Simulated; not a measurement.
## ThH2, a known structure type with other elements, at an estimated volume

```
H Th
1.0
     0.00000    3.66109    3.66109
     3.66109    0.00000    3.66109
     3.66109    3.66109    0.00000
H Th
4 2
Direct
  0.62500 0.62500 0.62500
  0.12500 0.62500 0.62500
  0.62500 0.62500 0.12500
  0.62500 0.12500 0.62500
  0.00000 0.00000 0.00000
  0.25000 0.25000 0.25000
```

Single point with PBE, no spin polarisation. Cutoff 420 eV, PAW datasets, 8×8×8 Γ-centred k mesh, gaussian filling (width 0.0482 eV).

What does the stress say?

The pressure is -7.3 GPa (compression positive), so with the atoms held at these fractions the cell would first shrink.

Are the atoms at rest?

The forces vanish by the symmetry of the sites.

How is the charge shared?

Bader charges in e: Th +0.88, H -0.44. In the mean Th gives up most and H takes most.

Metal or insulator?

It is a metal, with about 6.9 states/eV a cell as the mean within 0.25 eV of the Fermi level, mostly Th d (59 %) and Th f (27 %).

Origin: a known structure type with other elements, at an estimated volume, so it need not be a known compound.

Timing: the run behind this (6 atoms in its input) took 35 s of wall time on one thread (processor not recorded). The program was a development build.
